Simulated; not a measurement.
The calculation used an electronic-structure code, DFT PBE, scalar-relativistic, plane waves, PAW. Cutoff 420 eV, Γ-centred meshes of about 0.25 Å⁻¹ or finer for metals and 0.3 Å⁻¹ for insulators (2π included), Gaussian smearing. No spin polarisation.

All energies are static (0 K, no zero-point motion).

Two forms of Mg5Se2 were relaxed alike.

A.

```yaml
crystal:
  lattice:
    - [7.54045, -3.35417, 0.00000]
    - [7.54045, 3.35417, 0.00000]
    - [-0.11968, 0.00000, 6.17920]
  atoms:
    - { symbol: Mg, position: [0.35463, 0.64537, 0.75000] }
    - { symbol: Mg, position: [0.89869, 0.53380, 0.22428] }
    - { symbol: Mg, position: [0.46620, 0.10131, 0.27572] }
    - { symbol: Mg, position: [0.14016, 0.04690, 0.40509] }
    - { symbol: Mg, position: [0.95310, 0.85984, 0.09491] }
    - { symbol: Mg, position: [0.64537, 0.35463, 0.25000] }
    - { symbol: Mg, position: [0.53380, 0.89869, 0.72428] }
    - { symbol: Mg, position: [0.10131, 0.46620, 0.77572] }
    - { symbol: Mg, position: [0.04690, 0.14016, 0.90509] }
    - { symbol: Mg, position: [0.85984, 0.95310, 0.59491] }
    - { symbol: Se, position: [0.52843, 0.23758, 0.89854] }
    - { symbol: Se, position: [0.76242, 0.47157, 0.60146] }
    - { symbol: Se, position: [0.23758, 0.52843, 0.39854] }
    - { symbol: Se, position: [0.47157, 0.76242, 0.10146] }
```

B.

```yaml
crystal:
  lattice:
    - [-1.81264, 1.81264, 11.70731]
    - [1.81264, -1.81264, 11.70731]
    - [1.81264, 1.81264, -11.70731]
  atoms:
    - { symbol: Mg, position: [0.42591, 0.42591, 0.00000] }
    - { symbol: Mg, position: [0.71054, 0.71054, 0.00000] }
    - { symbol: Mg, position: [0.28946, 0.28946, 0.00000] }
    - { symbol: Mg, position: [0.57409, 0.57409, 0.00000] }
    - { symbol: Mg, position: [0.00000, 0.00000, 0.00000] }
    - { symbol: Se, position: [0.87736, 0.87736, 0.00000] }
    - { symbol: Se, position: [0.12264, 0.12264, 0.00000] }
```

Problem. Which would you expect to be lower, and how large is the difference?

Solution. A is lower, by 67 meV/atom. A has space group C2/c (No. 15), 22.3 Å³/atom and no gap on its mesh; B has space group I4/mmm (No. 139), 22.0 Å³/atom and no gap. Counting Mg atoms around Se (those within 1.25 times the shortest such distance or 1.15 times the sum of covalent radii; a plus sign parts nearer from farther groups), A has Se 7 and B has Se 5+4. In A, around Mg on a site of symmetry 2 lie 4 Se at 2.77–2.80 Å, 6 Mg at 3.18–3.30 Å and 2 Mg at 3.65 Å; around Mg on a site of symmetry 1 lie 3 Se at 2.76–2.95 Å and 5 Mg at 3.11–3.28 Å; Se has 7 Mg at 2.76–2.97 Å; 1 more site not described. In B, Mg on a site of symmetry 4mm is surrounded by 4 Se at 2.80 Å, 5 Mg at 3.10–3.19 Å and 5 Mg at 3.47–3.63 Å; around Mg on a second site of symmetry 4mm lie 5 Mg at 3.16–3.19 Å, 4 Se at 3.29 Å, 4 Mg at 3.63 Å and 1 Se at 3.91 Å; Se has 5 Mg at 2.80–2.87 Å, 4 Mg at 3.29 Å, 4 Se at 3.63 Å and 1 Mg at 3.91 Å; 1 more site not described. Both come from trial cells of a structure search, whose lowest cell (R-3m, 24.0 Å³/atom) lies 73 meV/atom below the lower of the two.

Cells relaxed within their symmetry can be saddle points. Some types were kept out of the candidates beforehand, so the set may lack a known form.

Timing: 3 of the runs behind this (PBE cell relaxation; inputs of 7 to 14 atoms) took 2.7 to 4.7 min of wall time each, on one thread of Intel Xeon 6975P-C (Granite Rapids). Launch command: `dft run input.yaml --threads 1 --pin off --max-ram 2560MiB --backend cpu --events-out ev --progress --plain --runs-dir out`. The hosts were shared, and the program was a development build.
